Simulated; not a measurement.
# Relaxation: TaF₃

Input:

```yaml
crystal:
  lattice:
    - [3.84921016, -0.03235994, 0.00630878]
    - [-0.03235994, 3.82848853, 0.00109597]
    - [0.00630878, 0.00109597, 3.94474492]
  atoms:
    - { symbol: Ta, position: [0.988993, 0.010286, 0.000291] }
    - { symbol: F, position: [0.500119, 0.005025, 0.011241] }
    - { symbol: F, position: [0.998005, 0.509703, 0.957932] }
    - { symbol: F, position: [0.017178, 0.008152, 0.501546] }
kpoints:
  mp_grid: { grid: [5, 5, 5], shift: [0.0, 0.5, 0.5] }
magnetization:
  spin_polarized: false
scf:
  occupations: { method: fermi_dirac }
  lower_state_search: "off"
hamiltonian:
  pseudopotentials: { kind: paw }
  xc: r2scan
basis:
  ecutwfc: 500
  fft_grid_basis: typed
relax:
  max_steps: 60
  f_tol: 0.03
output:
  forces: true
  stress: true
  eigenvalues: true
  bader: true
  populations: true
  elf: true
  write_potential: true
  volumetric_format: npy
  dos:
    e_range: [-12, 8]
    de: 0.05
    projected: { site_lists: { F: [F], Ta: [Ta] } }
checkpoint:
  read: saved_state
```

Launch command:

```bash
dft run input.yaml --threads 2 --pin off --max-ram 3584MiB --backend cpu --events-out ev --progress --plain --runs-dir out
```

Origin of the cell: a known structure type with other elements, at an estimated volume, so it need not be a known compound.

The smearing width isn't typed, so it takes its default of 0.1 eV.

The saved state is a converged single point of the same cell.

Steps:

```
step  ΔF (meV/atom)  max force component (eV/Å)  SCF iterations  step was
   1            0.0                       2.157               6  accepted
   2          -16.1                       0.682               5  accepted
   3          -24.3                       0.016               6  accepted
   4          -24.3                       0.016               4  accepted
```

The starting structure.

Space group P1 (No. 1); the run's cell has a = 3.849 Å, b = 3.829 Å, c = 3.945 Å, α = 89.97°, β = 89.81°, γ = 90.97°. Shortest distances: F–Ta 1.88 Å, F–F 2.62 Å.

The relaxed structure.

Space group P1 (No. 1); the run's cell has a = 3.849 Å, b = 3.829 Å, c = 3.945 Å, α = 89.97°, β = 89.81°, γ = 90.97°. Shortest distances: F–Ta 1.91 Å, F–F 2.69 Å.

```
CELL_PARAMETERS angstrom
3.84921 -0.03236 0.00631
-0.03236 3.82849 0.00110
0.00631 0.00110 3.94474
ATOMIC_POSITIONS crystal
Ta 0.00110 0.00801 0.99305
F 0.50103 0.00877 0.99309
F 0.00068 0.50796 0.99182
F 0.00148 0.00843 0.49305
```

```
Free energy lowered by  : 24.3 meV/atom
Final pressure          : 27.15 GPa
Relaxation steps listed : 4
```

Caveats: no moments, though an odd count or open d shells may carry them; no spin-orbit coupling, though heavy elements are present; the SCF threshold is looser than advised for a stress; the k mesh is coarse if the cell is a metal.

It ran for 66 s on 2 threads of Intel(R) Xeon(R) 6975P-C (Granite Rapids) (shared host), peak memory 0.58 GiB, from a saved density.
